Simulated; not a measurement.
**AlB2P3 (ordering on zincblende) by several functionals**

All numbers come from a PAW code. Note: simulated data, non-magnetic, for a generated structure that need not be the stable one.

AlB2P3 as one 6-atom ordering (Imm2) on the zincblende lattice, relaxed with r2SCAN. The symmetry is Imm2 (No. 44, orthorhombic); a = 3.387 Å, b = 10.293 Å, c = 4.932 Å in the conventional setting, 14.33 Å³ an atom. B has 4 P at 1.99–2.03 Å; P has 3 B at 1.99–2.03 Å and 1 Al at 2.35 Å; Al has 4 P at 2.29–2.35 Å; P has 2 B at 2.00 Å and 2 Al at 2.29 Å.

```
CELL_PARAMETERS angstrom
-1.69331 5.14663 2.46615
1.69331 -5.14663 2.46615
1.69331 5.14663 -2.46615
ATOMIC_POSITIONS crystal
B 0.67472 0.00272 0.67200
P 0.46288 0.27673 0.18615
B 0.33071 0.00272 0.32800
P 0.09058 0.27673 0.81385
Al 0.00162 0.00162 0.00000
P 0.68948 0.18948 0.50000
```

Relaxed lattice by functional, symmetry kept:
```tsv
functional	k mesh	a (Å)	b (Å)	c (Å)	volume (Å³/atom)
PBE	8×8×8	3.393	10.319	4.948	14.44
r2SCAN	8×8×8	3.387	10.293	4.932	14.33
```

On this one geometry the levels give:
```tsv
level	k mesh	gap (eV)	kind	edges	least direct gap (eV)	rough cost
PBE	10×10×10	0.50	indirect	Γ → T	0.82	40 core-seconds
r2SCAN	10×10×10	0.75	indirect	Γ → T	1.11	70 core-seconds
HSE06	6×6×6	1.16	indirect	Γ → T	1.54	14 core-minutes
PBE0	6×6×6	1.84	indirect	Γ → T	2.23	12 core-minutes
```
PBE: smearing of 0.02 eV; the others have fixed occupations.
Wave cutoffs: 420 eV, 500 eV (r2SCAN).
Points off the special ones are mesh points or PBE's searched band edges, reused at the other levels.
Costs come from shared machines and give only the order; PBE's includes the band path. The runs had 4 threads of Intel(R) Xeon(R) Processor @ 2.70GHz (shared host).

With HSE06 the valence top lies at Γ and the conduction bottom at T, 1.16 eV higher; the smallest vertical gap, at X, is 1.54 eV.

r2SCAN covers 37 % of the step from PBE to HSE06, while HSE06 needs about 11 times r2SCAN's rough cost (on a coarser mesh). All these functionals give a gap of the same kind, indirect.
